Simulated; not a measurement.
The guess for TePd₂Se₅ was proposed by analogy with related compounds (P-3m1, No. 164). Its size is a guess.

Space group P-3m1 (No. 164). a = 3.850 Å, b = 3.850 Å, c = 15.300 Å, α = 90.00°, β = 90.00°, γ = 120.00°
```csv
atom,site,symmetry,x,y,z
Te,1a,-3m.,0.0000,0.0000,0.0000
Pd,2d,3m.,0.6667,0.3333,0.6000
Se,2d,3m.,0.6667,0.3333,0.9000
Se,1b,-3m.,0.0000,0.0000,0.5000
Se,2d,3m.,0.3333,0.6667,0.7000
```

Computed with DFT PBE, scalar-relativistic, plane waves, PAW. Cutoff 420 eV, Gaussian smearing, Γ-centred meshes. Cell and atoms relax first on a coarse mesh, the cell is then made exact in the group found at 0.06 to 0.08 Å, and last on a converged mesh; the steps can't lower the symmetry of their start. No spin polarisation.

A guess keeps its type if space group and coordination stay and the shape of the cell changes little (axis ratios within about 15 %, angles within 6°); the volume may change.

Question: Does this structure survive the relaxation?

Answer: It keeps its type. The symmetry stays P-3m1 (No. 164). The volume per atom shrinks by 3.0 %, from 24.6 to 23.8 Å³. The shortest distance goes from 2.70 Å (Pd–Se and Te–Se) to 2.51 Å (Pd–Se). The ratio c/a of the conventional cell changes by a factor of 0.96. Counting neighbours within 15 % of an atom's shortest distance, the start has Pd 6, Se 3/6, Te 6 and the end Pd 6, Se 3/6, Te 6.

Formation energies are uncorrected and refer to the elements' standard structures at the same level.

Question: At what energy does it end?

Answer: −0.10 eV/atom.

The last run used a 12×12×4 mesh (in the run's order of axes) for its 8-atom cell and Gaussian smearing of 0.10 eV. Weakly bound directions are ill-defined at this level, which has no dispersion term. These runs have no spin–orbit coupling, which can matter for Te. The reference forms of Se and Te are held partly by dispersion forces, which this level lacks. Symmetry constrained the relaxation, so the result can be a saddle point. Another cell of the same search, in Cmcm, lies 15 meV/atom lower, so this cell isn't the stable form at this level.

In counts of neighbours, a slash parts the counts of unlike sites.

Wall time of the runs, where recorded: PBE single point (2 runs, 8 atoms), 44 s each on one thread; PBE cell relaxation (3 runs, 8 to 16 atoms), 30 s to 5.8 min each on 1 to 4 threads. They ran on Arm Neoverse V2. Launch command of the longest: `dft run input.yaml --threads 4 --pin off --max-ram 10240MiB --backend cpu --events-out ev --progress --plain --runs-dir out`. Each time covers all that its run computed. The hosts were shared, and the program was a development build.
